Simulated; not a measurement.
The calculation used an electronic-structure code, DFT PBE, scalar-relativistic, plane waves, PAW. All cells share a 420 eV cutoff and Γ-centred k meshes spaced at most about 0.3 Å⁻¹ (about 0.25 or finer for metals, 2π included). No spin polarisation.

All energies are static (0 K, no zero-point motion).

Two forms of Al3N were relaxed alike.

A.

```xyz
4
Lattice="1.3999 -2.8868 0.0000 1.3999 2.8868 0.0000 0.0000 0.0000 7.2175" Properties=species:S:1:pos:R:3 pbc="T T T"
Al    1.3999    0.0000    5.9057
Al    0.0000    0.0000    3.6087
Al    1.3999    0.0000    1.3118
N     0.0000    0.0000    0.0000
```

B.

```xyz
8
Lattice="5.0772 0.0000 0.0000 0.0000 4.5224 2.5792 0.0000 -4.5224 2.5792" Properties=species:S:1:pos:R:3 pbc="T T T"
Al    3.8899   -0.5713    4.8182
Al    3.8899    0.5713    2.2390
Al    1.1873   -0.5713    2.2390
Al    1.1873    0.5713    4.8182
Al    1.4908    2.2612    2.3878
Al    3.5864   -2.2612    2.3878
N     3.2850    2.2612    1.7042
N     1.7922   -2.2612    1.7042
```

**Question.** Which form is favoured at zero pressure, and by what margin per atom?

**Answer.** B is lower, by 96 meV/atom. A has space group Cmmm (No. 65), 14.6 Å³/atom and no gap on its mesh; B has space group Aem2 (No. 39), 14.8 Å³/atom and no gap. Counting Al atoms around N (those within 1.25 times the shortest such distance or 1.15 times the sum of covalent radii), A and B both have N 4. Both come from invented guesses. The lowest form computed isn't among them: it has space group P1 (No. 1), 15.0 Å³/atom and lies 46 meV/atom below the best shown.

Cells relaxed within their symmetry can be saddle points. Some candidate types were left out of the draw beforehand, so a known form may be missing.

B is favoured over A by 96 meV/atom, although nitrogen has four Al neighbours in both. The count hides a difference in shape: the coordinates give a nearly square-planar NAl₄ unit in A and a distorted tetrahedron in B. Tetrahedral surroundings, as in wurtzite AlN, let all the nitrogen valence orbitals take part in polar bonds to Al and keep the positively charged Al neighbours further apart. The planar unit leaves a nitrogen p orbital pointing out of the plane with little Al to bond to. This probably accounts for much of the preference, though differences in the Al–Al network must also contribute.

The absence of a gap in either form fits the composition: there is more Al than nitrogen can oxidise to Al(III), so electrons remain in Al–Al bonding or metallic states. B is nevertheless not the ground state, as the P1 form lies a further 46 meV/atom lower. Nor does the ordering show that any Al₃N form would survive against separation into AlN and Al metal.
